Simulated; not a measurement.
PbO (zincblende) at its r2SCAN geometry. One PBEsol run serves as the base. The settings are then varied one at a time, some on purpose to values that make no sense. Doubtful ones may also carry a cap on iterations. All numbers are computed, and spin polarisation is off unless an edit sets a moment.

Base input:
```yaml
crystal:
  lattice:
    - [0.0, 2.7987768025, 2.7987768025]
    - [2.7987768025, 0.0, 2.7987768025]
    - [2.7987768025, 2.7987768025, 0.0]
  atoms:
    - { symbol: Pb, position: [0.0, 0.0, 0.0] }
    - { symbol: O, position: [0.25, 0.25, 0.25] }
kpoints:
  mp_grid: { grid: [6, 6, 6] }
hamiltonian:
  xc: pbesol
scf:
  occupations: { method: fixed }
  n_extra_bands: 4
output:
  forces: true
  stress: true
  eigenvalues: true
```

Base results:
```
Basis set: ecut = 420 eV, 869 PW (Γ)
Symmetry: 24 space group operations
Space group: F-43m (ITA 216)
k-points: 16 of 216 (time reversal used)
SCF converged after 7 iterations
Free energy (F): -12314.968558 eV
Fermi energy:    7.578082 eV
--- Stress (GPa, compression-positive) ---
       -0.907424       0.000000       0.000000
        0.000000      -0.907424       0.000000
        0.000000       0.000000      -0.907424
  P = ⅓ Tr σ = -0.9074 GPa (-9.074 kbar)
```
The gap over this mesh is 0.393 eV.

Command: `dft run input.yaml --threads 4 --pin off --max-ram 3686MiB --backend cpu --events-out ev --progress --plain --runs-dir out`. It took 1.1 s on 4 threads of Arm Neoverse N1 (shared host); peak host memory 0.29 GiB.

Q: These lines are set or replaced. What follows?
```yaml
scf:
  occupations: { method: methfessel_paxton, width: 0.5 }
```

A: The free energy moves by +3.7 meV an atom, the mean stress by -0.11 GPa and the gap on the mesh by +0.005 eV (to 0.399). The term −TS is +8.0 meV an atom, of a sign that arises since this scheme's broadening is partly negative. A width of 0.5 eV moves electrons across a gap of 0.39 eV: this is no longer the ground state.
```
SCF converged after 7 iterations
Free energy (F): -12314.961136 eV
Internal energy: -12314.977087 eV  (E = F + TS)
E sigma→0 (E₀):  -12314.965123 eV
Entropy (-TS):   0.015952 eV (7.976 meV/atom)
Fermi energy:    7.754492 eV
--- Stress (GPa, compression-positive) ---
       -1.012704       0.000000       0.000000
        0.000000      -1.012704       0.000000
        0.000000       0.000000      -1.012704
  P = ⅓ Tr σ = -1.0127 GPa (-10.127 kbar)
--- Band table (eV; the first three rows and the last of 16) ---
  k-point 0: bands = […, -8.6126, -8.6126, 0.7608, 5.3101, 5.3101, 5.3101, 12.8496, 12.8496, 12.8496, 15.6165]
  k-point 1: bands = […, -8.6112, -8.5514, 0.5290, 5.1842, 5.1842, 5.4006, 11.2626, 12.9613, 12.9613, 16.9987]
  k-point 2: bands = […, -8.5916, -8.1819, 0.0040, 4.9480, 4.9480, 5.4255, 10.1499, 13.0597, 13.0597, 16.4520]
  k-point 15: bands = […, -8.5760, -7.7735, -0.2390, 3.7667, 3.8291, 7.5703, 9.1458, 11.7943, 12.8107, 15.5618]
```

Q: The input is altered as follows. How does the run end?
```yaml
kpoints:
  mp_grid: { grid: [5, 5, 5] }
```

A: The free energy moves by -1.1 meV an atom, the mean stress by -0.05 GPa and the gap on the mesh by +0.590 eV (to 0.983). The gap changes mostly because other points are sampled; a mesh that misses a band edge overestimates it. The mesh is too coarse.
Lines that differ from the base's log, and the results:
```
k-points: 10 of 125 (time reversal used)
SCF converged after 7 iterations
Free energy (F): -12314.970684 eV
Fermi energy:    7.407573 eV
--- Stress (GPa, compression-positive) ---
       -0.961489       0.000000       0.000000
        0.000000      -0.961489       0.000000
        0.000000       0.000000      -0.961489
  P = ⅓ Tr σ = -0.9615 GPa (-9.615 kbar)
```

Q: These lines are set or replaced. What follows?
```yaml
kpoints:
  mp_grid: { grid: [3, 3, 3] }
```

A: The free energy moves by -4.6 meV an atom, the mean stress by -0.20 GPa and the gap on the mesh by +1.359 eV (to 1.752). The gap changes mostly because other points are sampled; a mesh that misses a band edge overestimates it. The mesh is too coarse.
Lines that differ from the base's log, and the results:
```
k-points: 4 of 27 (time reversal used)
SCF converged after 7 iterations
Free energy (F): -12314.977759 eV
Fermi energy:    7.168005 eV
--- Stress (GPa, compression-positive) ---
       -1.110122       0.000000       0.000000
        0.000000      -1.110122       0.000000
        0.000000       0.000000      -1.110122
  P = ⅓ Tr σ = -1.1101 GPa (-11.101 kbar)
--- Band table (eV) ---
  k-point 0: bands = […, -8.6117, -8.6117, 0.7586, 5.2958, 5.2958, 5.2958, 12.8495, 12.8495, 12.8495, 15.6214]
  k-point 1: bands = […, -8.5907, -8.1845, 0.0013, 4.9346, 4.9346, 5.4176, 10.1445, 13.0583, 13.0583, 16.4542]
  k-point 2: bands = […, -8.5784, -8.0811, -0.0323, 4.3319, 4.3319, 6.7450, 8.9201, 13.2415, 13.2415, 14.4309]
  k-point 3: bands = […, -8.5938, -7.8102, -0.2167, 3.3791, 4.4538, 7.1680, 9.8649, 11.1055, 13.2980, 15.8393]
```

Q: These lines are set or replaced. What follows?
```yaml
hamiltonian:
  dispersion: d4
```

A: The free energy moves by -161 meV an atom, the mean stress by +1.62 GPa and the gap on the mesh by 0.000 eV (to 0.393). A pairwise correction adds to energy, forces and stress and leaves the bands alone.
```
WARN: dispersion: an atom stands within reach of a switch of its C6 between two reference coordination numbers of its element […]
SCF converged after 7 iterations
Free energy (F): -12315.290267 eV
Fermi energy:    7.578082 eV
--- Stress (GPa, compression-positive) ---
        0.710848       0.000000       0.000000
        0.000000       0.710848       0.000000
        0.000000       0.000000       0.710848
  P = ⅓ Tr σ = 0.7108 GPa (7.108 kbar)
--- Band table (eV; the first three rows and the last of 16) ---
  k-point 0: bands = […, -8.6098, -8.6098, 0.7637, 5.3190, 5.3190, 5.3190, 12.8510, 12.8510, 12.8510, 15.6182]
  k-point 1: bands = […, -8.6084, -8.5480, 0.5320, 5.1929, 5.1929, 5.4085, 11.2650, 12.9630, 12.9630, 17.0008]
  k-point 2: bands = […, -8.5888, -8.1776, 0.0071, 4.9563, 4.9563, 5.4312, 10.1547, 13.0617, 13.0617, 16.4541]
  k-point 15: bands = […, -8.5733, -7.7684, -0.2361, 3.7733, 3.8359, 7.5781, 9.1492, 11.7977, 12.8150, 15.5631]
```

Q: Predict the outcome of this edit.
```yaml
scf:
  n_extra_bands: 1
```

A: Energy, stress and gap stay within 1 meV an atom, 0.1 GPa and 0.005 eV of the base. Empty bands don't enter the energy of an insulator with fixed occupations.

One of the further runs printed
```
SCF converged after 8 iterations
Free energy (F): -12314.966291 eV
Internal energy: -12314.970992 eV  (E = F + TS)
E sigma→0 (E₀):  -12314.967858 eV
Entropy (-TS):   0.004702 eV (2.351 meV/atom)
Fermi energy:    7.724401 eV
--- Stress (GPa, compression-positive) ---
       -0.926041       0.000000       0.000000
        0.000000      -0.926041       0.000000
        0.000000       0.000000      -0.926041
  P = ⅓ Tr σ = -0.9260 GPa (-9.260 kbar)
--- Band table (eV; the first three rows and the last of 16) ---
  k-point 0: bands = […, -8.6102, -8.6102, 0.7631, 5.3171, 5.3171, 5.3171, 12.8507, 12.8507, 12.8507, 15.6178]
  k-point 1: bands = […, -8.6089, -8.5486, 0.5314, 5.1911, 5.1911, 5.4068, 11.2645, 12.9626, 12.9626, 17.0004]
  k-point 2: bands = […, -8.5892, -8.1784, 0.0065, 4.9546, 4.9546, 5.4300, 10.1537, 13.0613, 13.0613, 16.4537]
  k-point 15: bands = […, -8.5737, -7.7694, -0.2367, 3.7719, 3.8345, 7.5764, 9.1486, 11.7970, 12.8140, 15.5627]
```

Q: Which setting had been changed?
A. scf.occupations: cold 0.2
B. scf.mixing.preconditioner: resta
C. basis.ecutwfc: 200
D. scf.eigensolver.kind: dense

A: A. The free energy moves by +1.1 meV an atom, the mean stress by -0.02 GPa and the gap on the mesh by +0.001 eV (to 0.395). The term −TS is +2.4 meV an atom, of a sign that arises since this scheme's broadening is partly negative. The width begins to be felt.

Spin-orbit coupling is left out; in compounds of Pb, Bi, Tl or Hg it can lower a gap by up to about 1 eV, split its edges or invert the bands.
